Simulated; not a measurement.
Theory: DFT PBE, scalar-relativistic, plane waves, PAW. All cells share a 420 eV cutoff and Γ-centred k meshes spaced at most about 0.3 Å⁻¹ (about 0.25 or finer for metals, 2π included). No spin polarisation.

These are static total energies at zero pressure.

Two forms of Mg3CdSe4 were relaxed alike.

A.

```
CELL_PARAMETERS angstrom
5.58050 0.00000 0.00000
0.00000 5.58050 0.00000
0.00000 0.00000 5.58050
ATOMIC_POSITIONS crystal
Mg 0.50000 0.00000 0.00000
Mg 0.00000 0.00000 0.50000
Mg 0.00000 0.50000 0.00000
Cd 0.50000 0.50000 0.50000
Se 0.00000 0.50000 0.50000
Se 0.50000 0.50000 0.00000
Se 0.00000 0.00000 0.00000
Se 0.50000 0.00000 0.50000
```

B.

```
CELL_PARAMETERS angstrom
6.04330 0.00000 0.00000
0.00000 6.04330 0.00000
0.00000 0.00000 6.04330
ATOMIC_POSITIONS crystal
Mg 0.00000 0.00000 0.50000
Mg 0.00000 0.50000 0.00000
Mg 0.50000 0.00000 0.00000
Cd 0.50000 0.50000 0.50000
Se 0.75579 0.75579 0.24421
Se 0.75579 0.24421 0.75579
Se 0.24421 0.75579 0.75579
Se 0.24421 0.24421 0.24421
```

Question: Which form is favoured at zero pressure, and by what margin per atom?

Answer: B is lower, by 62 meV/atom. A has Mg and Cd ordered on rock salt sites, space group Pm-3m (No. 221), 21.7 Å³/atom and no gap on its mesh; B has Mg and Cd ordered on zinc blende sites, space group P-43m (No. 215), 27.6 Å³/atom and a gap of 1.93 eV. Counting Se atoms around Cd and Mg (those within 1.25 times the shortest such distance or 1.15 times the sum of covalent radii, 1.27 where that leaves under three), A has Mg 6, Cd 6 and B has Mg 4, Cd 4. The lower one is the more open, so pressure narrows the difference. In A, Mg has 6 Se at 2.79 Å; Cd has 6 Se at 2.79 Å; Se on a site of symmetry 4/mmm has 2 Cd at 2.79 Å and 4 Mg at 2.79 Å; 1 more site not described. In B, Mg has 4 Se at 2.60 Å; Cd has 4 Se at 2.68 Å; around Se lie 3 Mg at 2.60 Å and 1 Cd at 2.68 Å. Both come from invented guesses. Checks on A: no imaginary mode at Γ (other wave vectors untested). Checks on B: no imaginary mode at Γ (other wave vectors untested).

Kohn–Sham gaps at this level usually fall short of measured ones. The zero gap of Pm-3m may come from the functional, which often closes small gaps.
